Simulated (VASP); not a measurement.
# W3C4 in VASP: relaxation of the atoms with PBE

Aim: the relaxation of the atoms of W3C4 with PBE.

Everything below comes from runs of VASP 6.6.1. Logs are shortened: lines on timing, memory, paths and dates and some standing lists are left out, and cuts for length are marked.

### 1 The structure

The cell holds a slab with vacuum, 7 atoms: a = 2.923 Å, b = 2.923 Å, c = 29.249 Å, α = 90.00°, β = 90.00°, γ = 120.00°.

The cell was built by a generator and needn't be a form met in nature.

### 2 Relaxation of the atoms, PBE

INCAR

```
SYSTEM = W3C4
  PREC = Accurate
  ENCUT = 520
  EDIFF = 1E-7
  ISMEAR = 1
  SIGMA = 0.1
  LREAL = .False.
  LASPH = .True.
  NELM = 120
  ALGO = Fast
  ISIF = 2
  LWAVE = .False.
  LCHARG = .False.
  LDIPOL = .True.
  IDIPOL = 3
  DIPOL = 0.5 0.5 0.500
  GGA = PE
  IBRION = 2
  NSW = 90
  EDIFFG = -0.02
  KPAR = 2
```

KPOINTS

```
regular mesh
0
Gamma
  13 13 1
  0 0 0
```

POSCAR

```
W3C4
1.0
    1.4613884900      2.5311991400      0.0000000000
   -2.9227769700      0.0000000000      0.0000000000
    0.0000000000      0.0000000000     29.2490871400
C W
4 3
Selective dynamics
Direct
    0.6666670000      0.3333330000      0.3537273700  F F F
    0.6666670000      0.3333330000      0.4512424600  T T T
    0.6666670000      0.3333330000      0.5487575400  T T T
    0.6666670000      0.3333330000      0.6462726300  T T T
    0.0000000000      0.0000000000      0.4024849200  T T T
    0.0000000000      0.0000000000      0.5000000000  T T T
    0.0000000000      0.0000000000      0.5975150800  T T T
```

Potentials or basis: VASP PAW PBE potentials, release 64 (C, W_sv).

Started as:

```bash
cat potpaw_PBE.64/C/POTCAR potpaw_PBE.64/W_sv/POTCAR > POTCAR
mpirun -np 2 vasp_std > vasp.out
```

OUTCAR:

```text
SYSTEM = W3C4
   PREC = Accurate
   ENCUT = 520
   EDIFF = 1E-7
   ISMEAR = 1
   LREAL = .False.
   LASPH = .True.
   NELM = 120
   ISIF = 2
   GGA = PE
   IBRION = 2
   NSW = 90
   EDIFFG = -0.02

 ion  position               nearest neighbor table
   1  0.667  0.333  0.354-   5 2.21   5 2.21   5 2.21
   2  0.667  0.333  0.451-   6 2.21   5 2.21   6 2.21   5 2.21   6 2.21   5 2.21
   3  0.667  0.333  0.549-   6 2.21   7 2.21   6 2.21   7 2.21   6 2.21   7 2.21
   4  0.667  0.333  0.646-   7 2.21   7 2.21   7 2.21
   5  0.000  0.000  0.402-   2 2.21   1 2.21   2 2.21   2 2.21   1 2.21   1 2.21   6 2.85
   6  0.000  0.000  0.500-   2 2.21   3 2.21   2 2.21   3 2.21   2 2.21   3 2.21   5 2.85   7 2.85

   7  0.000  0.000  0.598-   3 2.21   4 2.21   3 2.21   3 2.21   4 2.21   4 2.21   6 2.85

  LATTYP: Found a hexagonal cell.
 ALAT       =     2.9227770023
 C/A-ratio  =    10.0072934463

  Lattice vectors:

 A1 = (   1.4613884900,   2.5311991400,   0.0000000000)
 A2 = (  -2.9227769700,   0.0000000000,   0.0000000000)
 A3 = (   0.0000000000,   0.0000000000,  29.2490871400)

Analysis of symmetry for initial positions (statically):
=====================================================================
 Subroutine PRICEL returns:
 Original cell was already a primitive cell.

 Routine SETGRP: Setting up the symmetry group for a
 hexagonal supercell.

 Subroutine GETGRP returns: Found 12 space group operations
 (whereof 12 operations were pure point group operations)
 out of a pool of 24 trial point group operations.

The static configuration has the point symmetry D_3h.

Analysis of symmetry for dynamics (positions and initial velocities):
=====================================================================
 Subroutine PRICEL returns:
 Original cell was already a primitive cell.

 Routine SETGRP: Setting up the symmetry group for a
 hexagonal supercell.

 Subroutine GETGRP returns: Found 12 space group operations
 (whereof 12 operations were pure point group operations)
 out of a pool of 24 trial point group operations.

The dynamic configuration has the point symmetry D_3h.

Analysis of constrained symmetry for selective dynamics:
=====================================================================
 Subroutine PRICEL returns:
 Original cell was already a primitive cell.

 Routine SETGRP: Setting up the symmetry group for a
 hexagonal supercell.

 Subroutine GETGRP returns: Found  6 space group operations
 (whereof  6 operations were pure point group operations)
 out of a pool of 24 trial point group operations.

The constrained configuration has the point symmetry C_3v.

 Subroutine INISYM returns: Found  6 space group operations
 (whereof  6 operations are pure point group operations),
 and found     1 'primitive' translations

----------------------------------------------------------------------------------------

                                     Primitive cell

  volume of cell :     216.3886

  direct lattice vectors                    reciprocal lattice vectors
     1.461388490  2.531199140  0.000000000     0.000000000  0.395069666  0.000000000
    -2.922776970  0.000000000  0.000000000    -0.342140372  0.197534834  0.000000000
     0.000000000  0.000000000 29.249087140     0.000000000  0.000000000  0.034189101

  length of vectors
     2.922777002  2.922776970 29.249087140     0.395069666  0.395069671  0.034189101

  position of ions in fractional coordinates (direct lattice)
     0.666667000  0.333333000  0.353727370
     0.666667000  0.333333000  0.451242460
     0.666667000  0.333333000  0.548757540
     0.666667000  0.333333000  0.646272630
     0.000000000  0.000000000  0.402484920
     0.000000000  0.000000000  0.500000000
     0.000000000  0.000000000  0.597515080

  ion indices of the primitive-cell ions
   primitive index   ion index
                 1           1
                 2           2
                 3           3
[... 53 lines left out ...]
  0.307692  0.307692  0.000000      6.000000
   k-points           NKPTS =     21   k-points in BZ     NKDIM =     21   number of bands    NBANDS=     34
   number of dos      NEDOS =    301   number of ions     NIONS =      7
   total plane-waves  NPLWV = 129024
   dimension x,y,z NGX =    24 NGY =   24 NGZ =  224
   dimension x,y,z NGXF=    48 NGYF=   48 NGZF=  448
   ions per type =               4   3
   NGX,Y,Z   is equivalent  to a cutoff of  13.65, 13.65, 12.73 a.u.
   NGXF,Y,Z  is equivalent  to a cutoff of  27.30, 27.30, 25.46 a.u.
 SYSTEM =  W3C4
   PREC   = accura    normal or accurate (medium, high low for compatibility)
   ISTART =      0    job   : 0-new  1-cont  2-samecut
   ICHARG =      2    charge: 1-file 2-atom 10-const
   ISPIN  =      1    spin polarized calculation?
   LNONCOLLINEAR =      F non collinear calculations
   LSORBIT =      F    spin-orbit coupling
   LASPH  =      T    aspherical Exc in radial PAW
   ENCUT  =  520.0 eV  38.22 Ry    6.18 a.u.   5.43  5.43 54.38*2*pi/ulx,y,z
   NELM   =    120;   NELMIN=  2; NELMDL= -5     # of ELM steps
   EDIFF  = 0.1E-06   stopping-criterion for ELM
   LREAL  =      F    real-space projection
   EDIFFG = -.2E-01   stopping-criterion for IOM
   NSW    =     90    number of steps for IOM
   IBRION =      2    ionic relax: 0-MD 1-quasi-New 2-CG
   NFREE  =      1    steps in history (QN), initial steepest desc. (CG)
   ISIF   =      2    stress and relaxation
   ISYM   =      2    0-nonsym 1-usesym 2-fastsym
   POTIM  = 0.5000    time-step for ionic-motion
   TEBEG  =    0.0;   TEEND  =   0.0 temperature during run
   PSTRESS=    0.0 pullay stress
   NELECT =      58.0000    total number of electrons
   NUPDOWN=      -1.0000    fix difference up-down
   EMIN   =  10.00;   EMAX   =-10.00  energy-range for DOS
   EFERMI =   0.00;   METHOD = LEGACY
   ISMEAR =     1;   SIGMA  =   0.10  broadening in eV -4-tet -1-fermi 0-gaus
   EFERMI_NEDOS =   21; number of points for ismear=-14 and -15
   IALGO  =     68    algorithm
   IMIX   =      4    mixing-type and parameters
     AMIX     =   0.40;   BMIX     =  1.00
     AMIX_MAG =   1.60;   BMIX_MAG =  1.00
  volume/ion in A,a.u.               =      30.91       208.61
  Fermi-wavevector in a.u.,A,eV,Ry     =   1.055535  1.994672 15.158993  1.114155
  Thomas-Fermi vector in A             =   2.190737
   LORBIT       =      0    0 simple, 1 ext, 2 COOP (PROOUT), +10 PAW based schemes
   GGA     = PE    functional components
   LHFCALC =     F    Hartree Fock is set to
   AEXX    =    0.0000 exact exchange contribution
   IVDW    =     0    specifies the selected vdW correction
   LEPSILON=     F    determine dielectric tensor
   LRPA    =     F    only Hartree local field effects (RPA)
 conjugate gradient relaxation of ions
 non-spin polarized calculation
 RMM-DIIS sequential band-by-band and
 Methfessel and Paxton  Order N= 1 SIGMA  =   0.10
  energy-cutoff  :      520.00
  volume of cell :      216.39
 maximum number of plane-waves:      5929
 NGX is ok and might be reduce to    24
   NGX = 11   NGY = 11   NGZ =109

--------------------------------------- Ionic step        1  -------------------------------------------

 number of electron      58.0000004 magnetization

 Free energy of the ion-electron system (eV)
  ---------------------------------------------------
  ext. energy  EPLUGINS =         0.00000000
  ---------------------------------------------------
  free energy    TOTEN  =       -69.39994076 eV

  energy without entropy =      -69.39757494  energy(sigma->0) =      -69.39915216

------------------------ aborting loop because EDIFF is reached ----------------------------------------

  FORCE on cell =-STRESS in cart. coord.  units (eV):
  Direction    XX          YY          ZZ          XY          YZ          ZX
  --------------------------------------------------------------------------------------
  -------------------------------------------------------------------------------------
  Total       -0.3959186     -0.3959186     -9.3209024     -0.0000000     -0.0000000     -0.0000000
  in kB       -2.9314476     -2.9314477    -69.0135292     -0.0000000     -0.0000000     -0.0000000
  external PRESSURE =     -24.9588082 kB  Pullay stress =       0.0000000 kB
[... 104 lines left out ...]
  FREE ENERGIE OF THE ION-ELECTRON SYSTEM (eV)
  ---------------------------------------------------
  free  energy   TOTEN  =       -70.8052139417 eV

  energy  without entropy=      -70.8072743817  energy(sigma->0) =      -70.80590076

 vacuum level on the upper side and lower side of the slab       (xc-potential included)        -0.097         0.021

[... ionic steps 4 to 25 ...]

--------------------------------------- Ionic step       26  -------------------------------------------

 number of electron      58.0000005 magnetization

------------------------ aborting loop because EDIFF is reached ----------------------------------------
[... 71 lines left out ...]
  FREE ENERGIE OF THE ION-ELECTRON SYSTEM (eV)
  ---------------------------------------------------
  free  energy   TOTEN  =       -71.2466328223 eV

  energy  without entropy=      -71.2475924878  energy(sigma->0) =      -71.24695271

 dipolmoment           0.000000      0.000000      0.000992 electrons x Angstroem

--------------------------------------- Ionic step       28  -------------------------------------------

 number of electron      58.0000005 magnetization

 dipolmoment           0.000000      0.000000     -0.000117 electrons x Angstroem

 Free energy of the ion-electron system (eV)
  ---------------------------------------------------
  ext. energy  EPLUGINS =         0.00000000
  ---------------------------------------------------
  free energy    TOTEN  =       -71.24667773 eV

  energy without entropy =      -71.24761162  energy(sigma->0) =      -71.24698903

 E-fermi :  -0.9354     XC(G=0):  -4.9472

 val. band max:       -0.9967079003   @ k =   0.4615   0.0769   0.0000
 cond. band min:      -0.9093907733   @ k =   0.0769   0.0000   0.0000
 fundamental gap:      0.0873171270
 Fermi energy:        -0.9353716340

 k-point     1 :       0.0000    0.0000    0.0000
  band No.  band energies     occupation
      1     -74.7559      2.00000
      2     -74.7372      2.00000
      3     -74.7306      2.00000
      4     -39.2775      2.00000
      5     -39.0376      2.00000
      6     -38.8555      2.00000
[... 766 lines left out ...]
     33       1.8608      0.00000
     34       2.7739      0.00000

------------------------ aborting loop because EDIFF is reached ----------------------------------------

 vacuum level on the upper side and lower side of the slab       (xc-potential included)        -0.057        -0.011

  FORCE on cell =-STRESS in cart. coord.  units (eV):
  Direction    XX          YY          ZZ          XY          YZ          ZX
  --------------------------------------------------------------------------------------
  -------------------------------------------------------------------------------------
  Total        7.7958521      7.7958523     -0.2397366      0.0000000      0.0000000      0.0000000
  in kB       57.7218003     57.7218019     -1.7750504      0.0000001      0.0000000      0.0000000
  external PRESSURE =      37.8895173 kB  Pullay stress =       0.0000000 kB
[... 22 lines left out ...]
  FREE ENERGIE OF THE ION-ELECTRON SYSTEM (eV)
  ---------------------------------------------------
  free  energy   TOTEN  =       -71.2466777339 eV

  energy  without entropy=      -71.2476116192  energy(sigma->0) =      -71.24698903

 reached required accuracy - stopping structural energy minimisation

 vacuum level on the upper side and lower side of the slab         5.305         5.345
```

Wall time 41 min (2 MPI ranks of Intel Xeon 6975P-C (Granite Rapids), shared host); peak memory 0.45 GiB.

What came out:

* Free energy: -71.2467 eV
* Energy gained by relaxing: 263.8 meV/atom
* Ionic steps: 28
* Band gap on the k mesh: none (metal or under the smearing width)

The path:
```csv
step,energy change (eV),largest force (eV/Å),pressure (GPa)
1,0.0000,5.3593,-2.50
2,-1.0519,5.1017,1.17
3,-1.4053,2.9047,-1.12
4,-1.4053,2.9545,-1.20
5,-1.5113,1.8499,-1.05
6,-1.5126,1.6982,-1.01
7,-1.5626,1.5861,-0.61
8,-1.5779,1.4817,-0.16
9,-1.6127,1.4452,-0.01
10,-1.6839,1.3362,0.54
11,-1.6523,1.9547,2.00
12,-1.7011,1.2524,1.00
13,-1.7359,1.0695,1.30
14,-1.8052,0.7791,2.30
15,-1.7822,1.1789,4.58
16,-1.8227,0.6805,3.13
17,-1.8363,0.3696,3.25
18,-1.8414,0.1843,3.40
19,-1.8436,0.1805,3.45
20,-1.8457,0.1718,3.60
21,-1.8464,0.0959,3.75
22,-1.8465,0.0966,3.72
23,-1.8465,0.0687,3.73
24,-1.8465,0.0574,3.73
25,-1.8466,0.0516,3.74
26,-1.8467,0.0342,3.76
27,-1.8467,0.0316,3.76
28,-1.8467,0.0242,3.79
```

Final structure:
```
C W
1.0
     1.46139    2.53120    0.00000
    -2.92278    0.00000    0.00000
     0.00000    0.00000   29.24909
C W
4 3
Cartesian
  0.0000 1.6875 10.3462
  0.0000 1.6875 12.9569
  0.0000 1.6875 15.7430
  0.0000 1.6875 18.3549
  0.0000 0.0000 11.4422
  0.0000 0.0000 14.3508
  0.0000 0.0000 17.2593
```

Levels at points of the mesh, in eV from the Fermi level:
```tsv
k point	band 27	band 28	band 29	band 30	band 31	band 32
(0.00, 0.00, 0.00)	-1.49	0.03	0.62	0.62	1.30	2.07
```

Spin-orbit coupling is left out, which matters for the levels of W.
